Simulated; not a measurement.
Theory: DFT PBE, scalar-relativistic, plane waves, PAW. Cutoff 420 eV, Γ-centred meshes of about 0.25 Å⁻¹ or finer for metals and 0.3 Å⁻¹ for insulators (2π included), Gaussian smearing. No spin polarisation.

Temperature and zero-point effects are left out.

Two forms of Sn4Ge3 were relaxed alike.

A. Space group I-43d (No. 220), cubic, a = 8.824 Å. Sn is surrounded by 6 Ge at 2.97–3.14 Å and 3 Sn at 3.36 Å; around Ge lie 8 Sn at 2.97–3.14 Å.

B. Space group P-3m1 (No. 164), trigonal, a = 4.217 Å, c = 11.981 Å. Sn on its first site has 6 Ge at 2.92–3.03 Å and 1 Sn at 3.31 Å; Sn on its second site has 3 Ge at 2.86 Å and 4 Sn at 3.24–3.31 Å; around Ge on a site of symmetry 3m lie 6 Sn at 2.86–3.03 Å and 1 Ge at 3.42 Å; Ge on a site of symmetry -3m has 6 Sn at 2.92 Å and 2 Ge at 3.42 Å.

Question: Which form is favoured at zero pressure, and by what margin per atom?

Answer: They are level within the accuracy (1 meV/atom apart, with B the lower in these runs). A has space group I-43d (No. 220), 24.5 Å³/atom and no gap on its mesh; B has space group P-3m1 (No. 164), 26.4 Å³/atom and no gap. Counting Ge atoms around Sn (those within 1.25 times the shortest such distance or 1.15 times the sum of covalent radii; a slash parts the counts of unlike sites), A has Sn 6 and B has Sn 3/6. Even the lower one lies +0.17 eV/atom against the reference forms of the elements (uncorrected), so neither is stable at this level. Both come from trial cells of a structure search, whose lowest cell (R-3m, 25.2 Å³/atom) lies 29 meV/atom below the lower of the two.

For metals, differences of a few meV/atom aren't resolved. With atoms moved at random, B came back. A had no clear such test and can be a saddle point. Some types were kept out of the candidates beforehand, so the set may lack a known form.

Timing: 3 of the runs behind this (PBE cell relaxation; inputs of 7 to 14 atoms) took 1.8 to 3.9 min of wall time each, on one thread of AMD EPYC 9R45 (Zen 5). Launch command: `dft run input.yaml --threads 1 --pin off --max-ram 2560MiB --backend cpu --events-out ev --progress --plain --runs-dir out`. The hosts were shared, so the times are rough. The program was a development build.
